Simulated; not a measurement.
The calculation used DFT PBE, scalar-relativistic, plane waves, PAW. All cells share a 420 eV cutoff and Γ-centred k meshes spaced at most about 0.3 Å⁻¹ (about 0.25 or finer for metals, 2π included). No spin polarisation.

All energies are static (0 K, no zero-point motion).

Compare these two cells of As3Se2, each relaxed at this level.

A.

```xyz
5
Lattice="1.8632 1.0757 9.5507 -1.8632 1.0757 9.5507 0.0000 -2.1514 9.5507" Properties=species:S:1:pos:R:3 pbc="T T T"
As    0.0000    0.0000   17.4465
As    0.0000    0.0000   11.2055
As    0.0000    0.0000    0.0000
Se    0.0000    0.0000    6.3294
Se    0.0000    0.0000   22.3227
```

B.

```xyz
5
Lattice="1.8656 1.0771 9.4755 -1.8656 1.0771 9.4755 0.0000 -2.1542 9.4755" Properties=species:S:1:pos:R:3 pbc="T T T"
As    0.0000    0.0000    5.4095
As    0.0000    0.0000   23.0169
As    0.0000    0.0000    0.0000
Se    0.0000    0.0000   17.3521
Se    0.0000    0.0000   11.0742
```

Question: Which placement of the atoms is lower in energy, and by how much?

Answer: B is lower, by 92 meV/atom. The two share one framework of sites and differ in which element sits where. A has space group R-3m (No. 166), 23.0 Å³/atom and no gap on its mesh; B has space group R-3m (No. 166), 22.8 Å³/atom and no gap. Counting Se atoms around As (those within 1.25 times the shortest such distance or 1.15 times the sum of covalent radii; the shortest distance is added where it is long for a bond; a slash parts the counts of unlike sites), A has As 3/6 from 3.9 Å and B has As 3 from 3.3 Å/6. B holds As–As nets (shortest 2.54 Å); in A the shortest As–As distance is 2.71 Å, near bonding range too. Both come from invented guesses. The lowest form computed isn't among them: it has space group C2/m (No. 12), 37.0 Å³/atom and lies 30 meV/atom below the best shown.

No dispersion correction is applied, so the spacing and binding between layers, chains or molecules are poorly described (R-3m at 23.0 Å³/atom), and this can change margins and order among such cells. In R-3m at 23.0 Å³/atom, R-3m at 22.8 Å³/atom an odd number of electrons in the primitive cell allows no gap without spin; a larger cell or a magnetic state could open one.
